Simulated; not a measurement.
Method: DFT PBE, scalar-relativistic, plane waves, PAW. All cells share a 420 eV cutoff and Γ-centred k meshes spaced at most about 0.3 Å⁻¹ (about 0.25 or finer for metals, 2π included). No spin polarisation.

Each guess is relaxed in cell and atoms at zero pressure, on a coarse mesh first where it starts far from rest and then on a converged one. The steps can't lower the symmetry of the start, but it can rise. Energies are static (0 K, no zero-point motion).

Two unrelaxed guesses for ScAl4As:

A.

```xyz
6
Lattice="0.0000 3.7925 3.7925 3.7925 0.0000 3.7925 3.7925 3.7925 0.0000" Properties=species:S:1:pos:R:3 pbc="T T T"
Sc    3.7925    3.7925    3.7925
Al    0.7373    0.7373    0.7373
Al    3.0552    3.0552    0.7373
Al    3.0552    0.7373    3.0552
Al    0.7373    3.0552    3.0552
As    1.8963    1.8963    1.8963
```

B.

```xyz
6
Lattice="3.6101 0.0000 0.0000 -1.8050 3.1264 0.0000 0.0000 0.0000 7.8457" Properties=species:S:1:pos:R:3 pbc="T T T"
Sc    0.0000    0.0000    0.0000
Al    0.0000    2.0843    5.8406
Al    0.0000    2.0843    2.0050
Al    1.8051    1.0421    5.8406
Al    1.8051    1.0421    2.0050
As    0.0000    0.0000    3.9228
```

Question: Where do they end, and which end is lower?

Answer: B ends lower, by 0.75 eV/atom. A: F-43m at 18.2 Å³/atom → F-43m at 31.0 Å³/atom; B: P6/mmm at 14.8 Å³/atom → P6/mmm at 18.1 Å³/atom. Counting Al or Sc atoms around As (for each partner element, those within 1.25 times its shortest distance or 1.15 times the sum of covalent radii, where it is the nearest in units of that sum or under 1.3; a plus sign parts groups by distance over the sum of covalent radii), the end of A has As 4 and the end of B has As 2+12. End of A. Conventional cell: a = 9.060 Å. Sc is surrounded by 12 Al at 3.85 Å and 4 As at 3.92 Å; Al is surrounded by 1 As at 2.36 Å, 3 Al at 2.55 Å, 3 Sc at 3.85 Å and 3 Al at 3.86 Å; around As lie 4 Al at 2.36 Å and 4 Sc at 3.92 Å. End of B. Conventional cell: a = 4.672 Å, c = 5.735 Å. Sc has 2 As at 2.87 Å and 12 Al at 3.09 Å; around Al lie 4 Al at 2.70–2.73 Å, 1 Al at 3.00 Å, 3 As at 3.02 Å and 3 Sc at 3.09 Å; around As lie 2 Sc at 2.87 Å and 12 Al at 3.02 Å.

Ends held by symmetry can be saddle points.
